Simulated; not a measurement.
Level: PBEsol, non-collinear spin; 420 eV; 4×4×4 Γ-centred mesh; gaussian occupations (width 0.0126 eV); the program, fixed geometry.

Computed maps in the lattice plane spanned by a (left to right, 4.21 Å, 13 points from zero) and c (bottom to top, 4.21 Å, 13 points from zero), 89° apart, at height 0.245 along b. The fields are smooth PAW ones with compensation charges, not the true ones near nuclei.

Valence density. Digits on a logarithmic scale: 0 up to 0.03 e/Å³, each further digit a factor of 1.6, 9 from 1.3 e/Å³ up:
```
2345799997543
2246899998642
1246999999642
2246999999642
2345799997542
3456778876543
4577776665544
6788887655555
6886787666666
7884687666666
6788887656655
5678887655554
4466777766543
```

ELF. Ten even steps from '0' (0.01) to '9' (0.86):
```
0133235643321
0022577774220
0023683376320
0012576576320
0012257753210
1244323322211
2578863233221
5887887432222
7960278423333
7950078423333
6985798422322
4899995333322
2477632223321
```

Problem. The cell is Ru₃S₂. Which atoms lie within 0.2 Å of this plane, and where (fractions of a and c)?

Solution. Ru at (0.50, 0.76), S at (0.25, 0.25). The whole cell:
```
CELL_PARAMETERS angstrom
4.21333 0.00000 0.00000
0.03979 4.21314 0.00000
0.03979 0.03940 4.21296
ATOMIC_POSITIONS crystal
Ru 0.50000 0.24490 0.75510
Ru 0.75510 0.50000 0.24490
Ru 0.24490 0.75510 0.50000
S 0.25210 0.25210 0.25210
S 0.74790 0.74790 0.74790
```

The state carries no moments; the state need not be the lowest.

Origin: a known structure type with other elements, at an estimated volume, so it need not be a known compound. Caveats: the k mesh is coarse if the cell is a metal.

The run behind this (5 atoms in its input) needed 81 s (wall time) on 2 threads (processor not recorded). The program was a development build.
